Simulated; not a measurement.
SnS:

```
Sn S
1.0
     1.85431   -2.65031    0.00000
     1.85431    2.65031    0.00000
     0.00000    0.00000    5.19418
Sn S
1 1
Direct
  0.00000 0.00000 0.00000
  0.50000 0.50000 0.50000
```

The cell was built by a generator and needn't be a form met in nature.

```yaml
Program: an electronic-structure code
Task: relaxation of cell and atoms
Functional: PBE
Potentials_or_basis: built-in PAW
Cutoff: "420 eV (not typed: the program's choice for these potentials)"
k_mesh: 9 × 9 × 5
Occupations: fermi-dirac, width 0.05 eV
Spin: no spin polarisation
```

At the start: volume 25.53 Å³/atom.

Task: Where does the relaxation end?

Result: It ends after 16 steps and the volume is 23.29 Å³/atom (-8.8 %); space group Cmmm (No. 65, to 0.05 Å).

Step by step:
| step | energy change (eV) | largest force (eV/Å) | volume (Å³) |
| --- | --- | --- | --- |
| 1 | 0.0000 | 0.0000 | 51.05 |
| 2 | -0.1705 | 0.0000 | 47.65 |
| 3 | -0.2993 | 0.0000 | 45.47 |
| 4 | -0.4928 | 0.0000 | 44.54 |
| 5 | -0.7212 | 0.0000 | 43.90 |
| 6 | -0.8914 | 0.0000 | 44.23 |
| 7 | -0.9727 | 0.0000 | 46.53 |
| 8 | -0.9887 | 0.0000 | 47.59 |
| 9 | -0.9902 | 0.0000 | 47.37 |
| 10 | -0.9916 | 0.0000 | 46.72 |
| 11 | -0.9917 | 0.0000 | 46.71 |
| 12 | -0.9917 | 0.0000 | 46.68 |
| 13 | -0.9945 | 0.0000 | 46.68 |
| 14 | -0.9947 | 0.0000 | 46.66 |
| 15 | -0.9947 | 0.0000 | 46.59 |
| 16 | -0.9947 | 0.0000 | 46.59 |

Final structure:
```cif
data_structure
_symmetry_space_group_name_H-M 'P 1'
_symmetry_Int_Tables_number 1
_cell_length_a 3.6126
_cell_length_b 3.6126
_cell_length_c 3.7236
_cell_angle_alpha 90.000
_cell_angle_beta 90.000
_cell_angle_gamma 106.545
_cell_volume 46.59
loop_
_atom_site_label
_atom_site_type_symbol
_atom_site_fract_x
_atom_site_fract_y
_atom_site_fract_z
_atom_site_occupancy
Sn1 Sn 0.00000 0.00000 0.00000 1
S1 S 0.50000 0.50000 0.50000 1
```

Caveat: the plane-wave basis is chosen anew once the cell has moved, so the energies of steps on either side of that aren't comparable.

Run time: the PBE cell relaxation behind this (2 atoms in its input) took 27 s on 2 threads of Arm Neoverse V2, with a peak memory of 0.36 GiB. Launch command: `dft run input.yaml --threads 2 --pin off --max-ram 5632MiB --backend cpu --events-out ev --progress --plain --runs-dir out`. The host was shared, and the program was a development build.
